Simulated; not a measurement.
**Structures of BaB₃: which is lowest?**

Plane-wave DFT with scalar-relativistic PAW potentials, cutoff 420 eV, Γ-centred meshes chosen by cell and gap, Gaussian smearing with energies taken to zero width. Every cell was relaxed (cell and atoms) in a run of its own, within the symmetry of its start. Functional: PBE.

Relaxed structures (starts from databases or built by putting these elements on another compound's sites):
A. Fm-3m, 4 atoms in the computed cell, a = 6.278 Å; sites (symmetry × multiplicity) Ba m-3m × 4, B -43m × 8 + m-3m × 4; start: built
B. Pm-3m, 4 atoms in the computed cell, a = 4.083 Å; sites (symmetry × multiplicity) Ba m-3m × 1, B 4/mm.m × 3; start: built

Task: Rank them by energy. Could pressure change the order?

Result:
| structure | group | E − E(lowest) (meV/atom) | V (Å³/atom) | gap on mesh (eV) |
| --- | --- | --- | --- | --- |
| A | Fm-3m | 0.0 | 15.47 | 0.00 |
| B | Pm-3m | 275 | 17.02 | 0.00 |

A is lowest, 275 meV/atom under B. The lowest is also the densest of these, so pressure wouldn't bring one of the others in at first order. Other structures may lie lower than all of these, and vibrations aren't counted.

Spin-orbit coupling is left out, which matters for the bands of heavy elements.

Time and hardware: of two timed runs behind this (PBE cell relaxation; inputs of 4 atoms), the shorter took 18 s of wall time and the longer 21 s, on one thread of Intel Xeon Platinum 8488C (Sapphire Rapids). The hosts were shared with other jobs. The program was a development build.
